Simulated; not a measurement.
TiO:

```
Ti O
1.0
     0.00000    2.46929    2.46929
     2.46929    0.00000    2.46929
     2.46929    2.46929    0.00000
Ti O
1 1
Direct
  0.00000 0.00000 0.00000
  0.25000 0.25000 0.25000
```

The cell comes from a database or a generator and needn't be the stable form of this composition.

```yaml
Program: an electronic-structure code
Task: relaxation of cell and atoms
Functional: B3LYP
Potentials_or_basis: built-in PAW
Cutoff: "420 eV (not typed: the program's choice for these potentials)"
k_mesh: 5 × 5 × 5
Occupations: fermi-dirac, width 0.05 eV
Spin: no spin polarisation
```

At the start: volume 15.06 Å³/atom.

Where does the relaxation end?

It ends after 7 steps and the volume is 12.37 Å³/atom (-17.8 %); space group F-43m (No. 216, to 0.05 Å).

Step by step:
| step | energy change (eV) | largest force (eV/Å) | volume (Å³) |
| --- | --- | --- | --- |
| 1 | 0.0000 | 0.0000 | 30.11 |
| 2 | -0.4336 | 0.0000 | 25.92 |
| 3 | -0.4593 | 0.0000 | 24.31 |
| 4 | -0.4635 | 0.0000 | 24.80 |
| 5 | -0.4576 | 0.0000 | 24.80 |
| 6 | -0.4579 | 0.0000 | 24.74 |
| 7 | -0.4579 | 0.0000 | 24.74 |

Final structure:
```xyz
2
Lattice="0.0000 2.3127 2.3127 2.3127 0.0000 2.3127 2.3127 2.3127 0.0000" Properties=species:S:1:pos:R:3 pbc="T T T"
Ti    0.0000    0.0000    0.0000
O     1.1564    1.1564    1.1564
```

Caveat: the k mesh is coarse (spacing up to 0.44 Å⁻¹), so the values aren't converged, least of all with exact exchange; the volume moved by over 15 %; the plane-wave basis is chosen anew once the cell has moved, so the energies of steps on either side of that aren't comparable; the pressure holds a Pulay correction of +0.5 GPa for the finite cutoff; the PAW data sets come from PBE, with cores solved anew for the run's functional, which leaves a small shift of forces and pressure.

The B3LYP cell relaxation behind this (2 atoms in its input) took 3.4 min of wall time on one NVIDIA H100 GPU, with 2 threads of AMD EPYC 7R13 (Zen 3). The host was shared with other jobs. The program was a development build.
